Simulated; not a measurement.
**PaC (rocksalt structure)**

Method: PBEsol, scalar-relativistic; collinear spin; PAW, 420 eV, Γ-centred 10×10×10 mesh, 0.05 eV Gaussian smearing. The datasets are the program's generated set soft_2.

```
CELL_PARAMETERS angstrom
0.00000 2.51783 2.51783
2.51783 0.00000 2.51783
2.51783 2.51783 0.00000
ATOMIC_POSITIONS crystal
Pa 0.50000 0.50000 0.50000
C 0.00000 0.00000 0.00000
```

The start was a prototype's sites filled with these elements, not a measured cell.

Magnetic state: non-magnetic, site spin moments none.

The cell above was scaled in volume, its shape and atoms being fixed by the lattice's symmetry. Energies are counted from the cell above.

Cell and atoms are those of this level's equilibrium.

```json
{"V (Å³/atom)": "15.32", "ΔE (meV/atom)": "14.4", "P (GPa)": "6.8"}
{"V (Å³/atom)": "15.64", "ΔE (meV/atom)": "4.2", "P (GPa)": "3.6"}
{"V (Å³/atom)": "15.96", "ΔE (meV/atom)": "0.0", "P (GPa)": "0.1"}
{"V (Å³/atom)": "16.28", "ΔE (meV/atom)": "3.7", "P (GPa)": "-3.9"}
{"V (Å³/atom)": "16.60", "ΔE (meV/atom)": "15.1", "P (GPa)": "-7.5"}
```

Task: Can a bulk modulus be trusted from these points?

Result: No. The energies are smooth (scatter 0.09 meV/atom), but the fit's B0′ of -6.4 is out of the usual range: the curve is too flat or too lopsided over this range, or mesh noise enters, and a third-order form can't fix it.

Spin–orbit coupling, which matters for such heavy elements, is left out. The starting moments died out; a magnetic state reached from other starts isn't excluded. The run is a metal.

Cost: 5 of the runs behind this (inputs of 2 atoms) took 3.5 to 6.3 s of wall time each (median 4 s), on 4 threads (processor not recorded). Launch command: `dft run input.yaml --threads 4 --pin off --max-ram 4096MiB --backend cpu --events-out ev --progress --plain --runs-dir out`. The program was a development build.
